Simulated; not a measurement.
Theory: DFT PBE, scalar-relativistic, plane waves, PAW. All cells share a 420 eV cutoff and Γ-centred k meshes spaced at most about 0.3 Å⁻¹ (about 0.25 or finer for metals, 2π included). No spin polarisation.

These are static total energies at zero pressure.

Two forms of Ba2Hf were relaxed alike.

A. Space group Fd-3m (No. 227), cubic, a = 9.717 Å. Around Ba lie 6 Ba at 3.44 Å and 6 Hf at 4.03 Å; Hf has 12 Ba at 4.03 Å and 4 Hf at 4.21 Å.

B. Space group Fm-3m (No. 225), cubic, a = 8.363 Å. Ba is surrounded by 4 Hf at 3.62 Å and 6 Ba at 4.18 Å; Hf has 8 Ba at 3.62 Å.

Task: Which would you expect to be lower, and how large is the difference?

Result: B is lower, by 46 meV/atom. A has the cubic Laves (C15) type, space group Fd-3m (No. 227), 38.2 Å³/atom and no gap on its mesh; B has the fluorite type, space group Fm-3m (No. 225), 48.8 Å³/atom and no gap. Counting all near atoms (those within 1.25 times the shortest distance at each site; a plus sign parts nearer from farther groups), A has Ba 6+6, Hf 16 and B has Ba 4+6, Hf 8. The lower one is the more open, so pressure narrows the difference. Even the lower one lies +1.14 eV/atom against the reference forms of the elements (uncorrected), so neither is stable at this level. Both come from invented guesses. The lowest form computed isn't among them: it has space group P6/mmm (No. 191), 38.0 Å³/atom and lies 0.36 eV/atom below the best shown.

These runs have no spin–orbit coupling, which can matter for Hf. Cells relaxed within their symmetry can be saddle points. Some structure types and database cells were kept out of the candidates from the start, so a known form may be missing.
